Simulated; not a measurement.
Molecular dynamics on a 2×2×1 supercell (16 atoms) of ZnCdS2 (ordering on wurtzite), relaxed with r2SCAN. Forces come from r2SCAN: a Langevin thermostat at fixed volume, 1700 K, steps of 1.5 fs. Computed, non-magnetic; the trajectory is short and the cell small, so nothing here is a converged average. The structure comes from a prototype and may be hypothetical.

```yaml
crystal:
  lattice:
    - [7.9306086058, 0.0, 0.0]
    - [-3.9653043029, 6.8681085201, 0.0]
    - [0.0, 0.0, 6.5750963367]
  atoms:
    - { symbol: Zn, position: [0.1666666667, 0.3333333333, -0.0007104825] }
    - { symbol: Cd, position: [0.3333333333, 0.1666666667, 0.5061328556] }
    - { symbol: S, position: [0.1666666667, 0.3333333333, 0.3530903317] }
    - { symbol: S, position: [0.3333333333, 0.1666666667, 0.891487295] }
    - { symbol: Zn, position: [0.1666666667, 0.8333333333, -0.0007104825] }
    - { symbol: Cd, position: [0.3333333333, 0.6666666667, 0.5061328556] }
    - { symbol: S, position: [0.1666666667, 0.8333333333, 0.3530903317] }
    - { symbol: S, position: [0.3333333333, 0.6666666667, 0.891487295] }
    - { symbol: Zn, position: [0.6666666667, 0.3333333333, -0.0007104825] }
    - { symbol: Cd, position: [0.8333333333, 0.1666666667, 0.5061328556] }
    - { symbol: S, position: [0.6666666667, 0.3333333333, 0.3530903317] }
    - { symbol: S, position: [0.8333333333, 0.1666666667, 0.891487295] }
    - { symbol: Zn, position: [0.6666666667, 0.8333333333, -0.0007104825] }
    - { symbol: Cd, position: [0.8333333333, 0.6666666667, 0.5061328556] }
    - { symbol: S, position: [0.6666666667, 0.8333333333, 0.3530903317] }
    - { symbol: S, position: [0.8333333333, 0.6666666667, 0.891487295] }
kpoints:
  mp_grid: { grid: [3, 3, 2] }
hamiltonian:
  xc: r2scan
scf:
  occupations: { method: fermi_dirac, width: 0.146 }
md:
  ensemble: nvt_langevin
  temperature: 1700
  timestep: 1.5
  n_steps: 40
  initial_velocities: maxwell_boltzmann
  seed: 4130
```

Run as `dft run input.yaml --threads 4 --pin off --max-ram 3686MiB --backend cpu --events-out ev --progress --plain --runs-dir out`. It ended after 7.6 min on 4 threads of Arm Neoverse N1, on a shared host; peak host memory 2.2 GiB.

| step | t (fs) | T (K) | free energy F from step 0 (meV/atom) | kinetic energy (meV/atom) | largest force (eV/Å) |
| --- | --- | --- | --- | --- | --- |
| 0 | 0 | 1594 | 0.0 | 206.0 | 0.01 |
| 1 | 1.5 | 1548 | 0.9 | 200.1 | 0.27 |
| 2 | 3 | 1454 | 3.4 | 188.0 | 0.51 |
| 3 | 4.5 | 1458 | 7.3 | 188.5 | 0.73 |
| 4 | 6 | 1465 | 12.7 | 189.3 | 0.93 |
| 5 | 7.5 | 1422 | 19.4 | 183.8 | 1.12 |
| 6 | 9 | 1414 | 27.1 | 182.8 | 1.31 |
| 7 | 10.5 | 1414 | 35.7 | 182.7 | 1.50 |
| 8 | 12 | 1290 | 45.2 | 166.8 | 1.72 |
| 9 | 13.5 | 1241 | 55.1 | 160.4 | 1.93 |
| 10 | 15 | 1117 | 65.2 | 144.3 | 2.13 |
| 11 | 16.5 | 1106 | 74.9 | 142.9 | 2.31 |

The temperature goes from 1594 K to 1106 K in 16.5 fs. The thermostat hasn't had time to restore it. The atoms start on their lattice sites with kinetic energy alone, so much of it first passes into potential energy. By the last step the atoms have moved 0.14 Å in the root mean square, the drift of the whole cell taken out, 0.21 Å at most. The job's limit cut the run after 11 of 40 steps.

Positions (Å) and forces (eV/Å) at step 11:
```
Zn  -0.096   2.244   0.003     0.468  -0.228   0.187
Cd   2.030   1.163   3.274    -1.151   0.445  -0.095
S   -0.111   2.344   2.351     0.722  -0.613  -0.344
S    1.963   1.133   5.697     0.003   0.225   1.504
Zn  -1.948   5.673  -0.188     0.017   0.540   0.740
Cd   0.028   4.544   3.357     0.262   0.109   0.306
S   -1.841   5.791   2.466    -1.272  -1.005  -1.361
S   -0.005   4.475   5.903     0.195   0.485  -0.005
Zn   4.056   2.375  -0.045    -0.930   0.129   0.273
Cd   5.918   1.128   3.347     0.223   1.050   0.766
S    3.958   2.143   2.308     0.308   1.895  -0.610
S    5.865   1.177   5.905     0.414  -0.442  -0.326
Zn   1.917   5.740   0.069    -0.122   0.090   0.378
Cd   3.986   4.582   3.429     0.314  -0.216  -1.833
S    1.970   5.836   2.497     0.504  -1.832  -1.310
S    3.908   4.732   5.781     0.046  -0.633   1.730
```
